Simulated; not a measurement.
Computed with an electronic-structure code, DFT PBE, scalar-relativistic, plane waves, PAW. All cells share a 420 eV cutoff and Γ-centred k meshes spaced at most about 0.3 Å⁻¹ (about 0.25 or finer for metals, 2π included). No spin polarisation.

These are static total energies at zero pressure.

Two relaxed structures of MgZr2N2:

A.

```
Mg Zr N
1.0
    -1.61923    1.61923    6.67357
     1.61923   -1.61923    6.67357
     1.61923    1.61923   -6.67357
Mg Zr N
1 2 2
Direct
  0.50000 0.50000 0.00000
  0.16770 0.16770 0.00000
  0.83230 0.83230 0.00000
  0.66550 0.66550 0.00000
  0.33450 0.33450 0.00000
```

B.

```
Mg Zr N
1.0
     3.22576    0.00000    0.00000
    -1.61288    2.79359    0.00000
     0.00000    0.00000    7.84246
Mg Zr N
1 2 2
Direct
  0.00000 0.00000 0.99742
  0.66667 0.33333 0.67558
  0.33333 0.66667 0.34327
  0.33333 0.66667 0.84236
  0.00000 0.00000 0.51137
```

Question: Which would you expect to be lower, and how large is the difference?

Answer: A is lower, by 15 meV/atom. A has space group I4/mmm (No. 139), 14.0 Å³/atom and no gap on its mesh; B has space group P3m1 (No. 156), 14.1 Å³/atom and no gap. Counting N atoms around Mg and Zr (those within 1.25 times the shortest such distance or 1.15 times the sum of covalent radii, 1.27 where that leaves under three; a slash parts the counts of unlike sites), A has Mg 2, Zr 5 and B has Mg 3, Zr 3/6. Both come from invented guesses.

The k mesh leaves some 4 meV/atom of noise in the energy of each metallic cell. Cells relaxed within their symmetry can be saddle points.
